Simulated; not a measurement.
# PbS with yttrium replacing Pb — gradients around a point defect

Defect: yttrium replacing Pb, cell charge +1, 24 atoms; a supercell of PbS (space group Cmcm) built from a computed structure from the Materials Project (it need not be an observed phase), with the ions relaxed around the defect (PBE).

```cif
data_YPb11S12
_symmetry_space_group_name_H-M 'Amm2'
_symmetry_Int_Tables_number 38
_cell_length_a 8.5586
_cell_length_b 12.4797
_cell_length_c 11.9826
_cell_angle_alpha 90.000
_cell_angle_beta 90.000
_cell_angle_gamma 90.000
loop_
_atom_site_label
_atom_site_type_symbol
_atom_site_symmetry_multiplicity
_atom_site_Wyckoff_symbol
_atom_site_fract_x
_atom_site_fract_y
_atom_site_fract_z
Y Y 2 b 0.5000 0.5000 0.6781
Pb2 Pb 2 a 0.0000 0.5000 0.7026
Pb3 Pb 4 e 0.5000 0.6696 0.2032
Pb4 Pb 4 d 0.0000 0.6604 0.2050
Pb7 Pb 4 c 0.7505 0.5000 0.9647
Pb9 Pb 8 f 0.7511 0.6675 0.4650
S13 S 2 b 0.5000 0.5000 0.4631
S14 S 2 a 0.0000 0.5000 0.4772
S15 S 4 e 0.5000 0.6641 0.9773
S16 S 4 d 0.0000 0.6695 0.9810
S19 S 4 c 0.7581 0.5000 0.1926
S21 S 8 f 0.7309 0.6544 0.6928
```

One atom of each set is listed; the run and its k-mesh use a cell of 24 atoms with edges of 8.65, 11.98, 8.56 Å.

Level of theory: DFT, r2SCAN, plane waves and PAW, scalar-relativistic, 500 eV cutoff, Γ-centred 3×3×2 k-points, Fermi–Dirac smearing 0.01 eV, cell charge +1.

C_Q = eQV_zz/h, which is 24.18 MHz for Q = 1 b and V_zz = 10²¹ V/m²; η = (V_xx − V_yy)/V_zz.

Moments used: Q(33S) = -69.40 mb. A dash for C_Q marks nuclei without such a moment.

The last gradient column comes from a run on the pure host: its own cell of 4 atoms at the same lattice, r2SCAN, 8×8×8 k-points, ions relaxed with PBE. Small differences can come from the two k-meshes.

(1) What gradients do the nuclei at and around the defect feel?

Results:

(1) The run is not spin-polarised.

```json
{"site": "Y", "atoms alike": "1", "distance (Å)": "0.00", "V_zz (10²¹ V/m²)": "8.99", "η": "0.11", "C_Q (MHz)": "–", "V_zz (η) in the pure host": "Pb -22.3 (0.12)"}
{"site": "S13", "atoms alike": "1", "distance (Å)": "2.58", "V_zz (10²¹ V/m²)": "-5.67", "η": "0.04", "C_Q (MHz)": "9.51", "V_zz (η) in the pure host": "0.66 (0.70)"}
{"site": "S21", "atoms alike": "4", "distance (Å)": "2.77", "V_zz (10²¹ V/m²)": "-4.35", "η": "0.39", "C_Q (MHz)": "7.31", "V_zz (η) in the pure host": "0.66 (0.70)"}
{"site": "Pb9", "atoms alike": "4", "distance (Å)": "3.94", "V_zz (10²¹ V/m²)": "-16.03", "η": "0.21", "C_Q (MHz)": "–", "V_zz (η) in the pure host": "-22.3 (0.12)"}
{"site": "Pb7", "atoms alike": "2", "distance (Å)": "4.05", "V_zz (10²¹ V/m²)": "-19.83", "η": "0.12", "C_Q (MHz)": "–", "V_zz (η) in the pure host": "-22.3 (0.12)"}
{"site": "S15", "atoms alike": "2", "distance (Å)": "4.13", "V_zz (10²¹ V/m²)": "0.70", "η": "0.79", "C_Q (MHz)": "-1.18", "V_zz (η) in the pure host": "0.66 (0.70)"}
{"site": "Pb3", "atoms alike": "2", "distance (Å)": "4.13", "V_zz (10²¹ V/m²)": "-25.6", "η": "0.03", "C_Q (MHz)": "–", "V_zz (η) in the pure host": "-22.3 (0.12)"}
{"site": "Pb2", "atoms alike": "1", "distance (Å)": "4.29", "V_zz (10²¹ V/m²)": "-27.4", "η": "0.21", "C_Q (MHz)": "–", "V_zz (η) in the pure host": "-22.3 (0.12)"}
{"site": "S14", "atoms alike": "1", "distance (Å)": "4.91", "V_zz (10²¹ V/m²)": "0.87", "η": "0.02", "C_Q (MHz)": "-1.46", "V_zz (η) in the pure host": "0.66 (0.70)"}
{"site": "S16", "atoms alike": "2", "distance (Å)": "6.00", "V_zz (10²¹ V/m²)": "1.08", "η": "0.61", "C_Q (MHz)": "-1.81", "V_zz (η) in the pure host": "0.66 (0.70)"}
{"site": "Pb4", "atoms alike": "2", "distance (Å)": "6.03", "V_zz (10²¹ V/m²)": "-30.3", "η": "0.01", "C_Q (MHz)": "–", "V_zz (η) in the pure host": "-22.3 (0.12)"}
{"site": "S19", "atoms alike": "2", "distance (Å)": "6.22", "V_zz (10²¹ V/m²)": "-1.18", "η": "0.83", "C_Q (MHz)": "1.98", "V_zz (η) in the pure host": "0.66 (0.70)"}
```

Against the pure host, among the host's own atoms, the gradient tensor moves most on Pb4 at 6.03 Å, by 10.92 along its most changed direction (V_zz from -22.3 to -30.3); on S19, the farthest listed (6.22 Å), it moves by 1.75. On S21 the largest value lies along another axis than in the host, so the two V_zz can't be compared directly. On S13 and S19 the defect's part outweighs the host's, and V_zz turns sign along the same axis.

The impurity has 5 S at 2.58–2.77 Å.

The defect repeats with the cell of 24 atoms, so it feels its images. Pb2, S14, S16, Pb4 and S19 lie about as near to a second image as to the first, so V_zz and η there (zeros too) aren't those beside a lone defect. The relaxation keeps the site symmetry mm2 of the start, so the impurity can move only along its axis; a start off the site could end lower. A uniform background compensates the cell's charge. Spin–orbit coupling is left out, which by the program's warning shifts gradients at and beside heavy atoms such as Pb by some per cent, and by up to a factor of two.

Of two timed runs behind this (inputs of 4 to 24 atoms), the shorter took 38 s of wall time and the longer 2.5 min, on one thread of Arm Neoverse V2 or Intel Xeon Platinum 8488C (Sapphire Rapids). Launch command: `dft run input.yaml --threads 1 --pin off --max-ram 3072MiB --backend cpu --events-out ev --progress --plain --runs-dir out`. The machines were shared, and the program was a development build.
